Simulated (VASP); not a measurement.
# Settings for GaN: change of the density on joining parts

GaN, F-43m (no. 216), 2 atoms in the cell. PBE, change of the density when parts are joined; PAW potentials Ga_d, N (PBE set). VASP 6.6.1.

Wanted: electrons moved within 0.01 per cell; change half way within 0.002 e/Å³.

Parts: the Ga atoms and the rest.

The series start from Cutoff ENCUT (eV): 500; k mesh: 8 × 8 × 8; PREC: Accurate. Each series keeps the choices made before it, and each single choice may use up half of a tolerance. Times cover all steps of a run.

## Cutoff ENCUT (eV)

| Cutoff ENCUT (eV) | Electrons moved (per cell) | Change half way, largest deviation (e/Å³) | Time (s) |
|---|---|---|---|
| 300 | 0.605 | 0.0053 | 4.9 |
| 400 | 0.609 | 0.0013 | 7.3 |
| 500 | 0.608 | 0.0010 | 7.5 |
| 700 (reference) | 0.608 | 0.0000 | 11 |

Chosen: 700; the next looser run is off by more than half of the tolerance, so convergence isn't shown beyond this value.

## k mesh

| k mesh | Electrons moved (per cell) | Change half way, largest deviation (e/Å³) | Time (s) |
|---|---|---|---|
| 4 × 4 × 4 | 0.624 | 0.0032 | 5.7 |
| 6 × 6 × 6 | 0.612 | 0.0019 | 7.5 |
| 8 × 8 × 8 | 0.608 | 0.0004 | 11 |
| 11 × 11 × 11 (reference) | 0.609 | 0.0000 | 15 |

Chosen: 8 × 8 × 8, the loosest value from which every tighter one stays within half of the tolerance.

## PREC

| PREC | Electrons moved (per cell) | Change half way, largest deviation (e/Å³) | Time (s) |
|---|---|---|---|
| Accurate | 0.608 | 0.0000 | 11 |
| Normal | 0.608 | 0.0000 | 7.4 |
| Single | 0.608 | 0.0001 | 8.6 |

Chosen: Accurate; Normal would be accurate enough too and is faster here.

## All choices together

| Input | Electrons moved (per cell) | Change half way, largest deviation (e/Å³) | Time (s) |
|---|---|---|---|
| program defaults but ENCUT = 400, k points 0.5 per Å apart (naive) | 0.617 | 0.0036 | 1.9 |
| chosen settings | 0.608 | 0.0004 | 11 |
| reference settings throughout | 0.609 | 0.0000 | 15 |

The chosen settings stay within the tolerance of the reference run, but the reference itself isn't shown to be converged in: Cutoff ENCUT (eV).

Values of the reference run: Change half way: 0.1498, 0.01755, -0.04548 e/Å³.

## The input

INCAR.step1:
```
PREC     = Accurate       # precision mode
ENCUT    = 700            # plane-wave cutoff, eV
EDIFF    = 1E-6           # SCF threshold, eV
ISMEAR   = 0              # smearing method
SIGMA    = 0.02           # smearing width, eV
LASPH    = T              # aspherical terms in the spheres
LREAL    = F              # projectors in reciprocal space
ALGO     = Normal         # electronic algorithm
NELM     = 120            # most SCF steps
LWAVE    = F              # write WAVECAR
LCHARG   = T              # write CHGCAR
NBANDS   = 16             # bands
KPAR     = 2            
GGA      = PE             # functional
```

INCAR.step2, as INCAR.step1 but for:
```
- SIGMA = 0.02
- NBANDS = 16
+ SIGMA = 0.05
```

KPOINTS:
```
Automatic mesh
0
Gamma
  8 8 8
  0 0 0
```

POSCAR.step1:
```
GaN
1.0
    0.0000000000      2.2535006075      2.2535006075
    2.2535006075      0.0000000000      2.2535006075
    2.2535006075      2.2535006075      0.0000000000
Ga N
1 1
Direct
    0.0000000000      0.0000000000      0.0000000000
    0.2500000000      0.2500000000      0.2500000000
```

POSCAR.step2:
```
Ga
1.0
    0.0000000000      2.2535006075      2.2535006075
    2.2535006075      0.0000000000      2.2535006075
    2.2535006075      2.2535006075      0.0000000000
Ga
1
Direct
    0.0000000000      0.0000000000      0.0000000000
```

POSCAR.step3:
```
N
1.0
    0.0000000000      2.2535006075      2.2535006075
    2.2535006075      0.0000000000      2.2535006075
    2.2535006075      2.2535006075      0.0000000000
N
1
Direct
    0.2500000000      0.2500000000      0.2500000000
```

Commands (each step's output is kept before the next begins):
```
cat potpaw_PBE.64/Ga_d/POTCAR potpaw_PBE.64/N/POTCAR > POTCAR
cp INCAR.step1 INCAR
cp POSCAR.step1 POSCAR
mpirun -np 2 vasp_std > vasp.out
cat potpaw_PBE.64/Ga_d/POTCAR > POTCAR
rm WAVECAR CHGCAR CHG
cp INCAR.step2 INCAR
cp POSCAR.step2 POSCAR
mpirun -np 2 vasp_std > vasp.out
cat potpaw_PBE.64/N/POTCAR > POTCAR
rm WAVECAR CHGCAR CHG
cp POSCAR.step3 POSCAR
mpirun -np 2 vasp_std > vasp.out
```

Limits: the parts are computed at the places that they have in the crystal, without relaxing.

The chosen input took VASP 6.6.1 11 s on 2 cores (AMD EPYC 9R45 (Zen 5)), a shared host.

## An input that fails: ENCUT = 300 for the parts alone (steps 2 and 3), whose density grids then differ from the whole's

It ends without the result that was asked for.

Changes against the starting input:
```
(steps 2 and 3)
- ENCUT = 500
+ ENCUT = 300
```
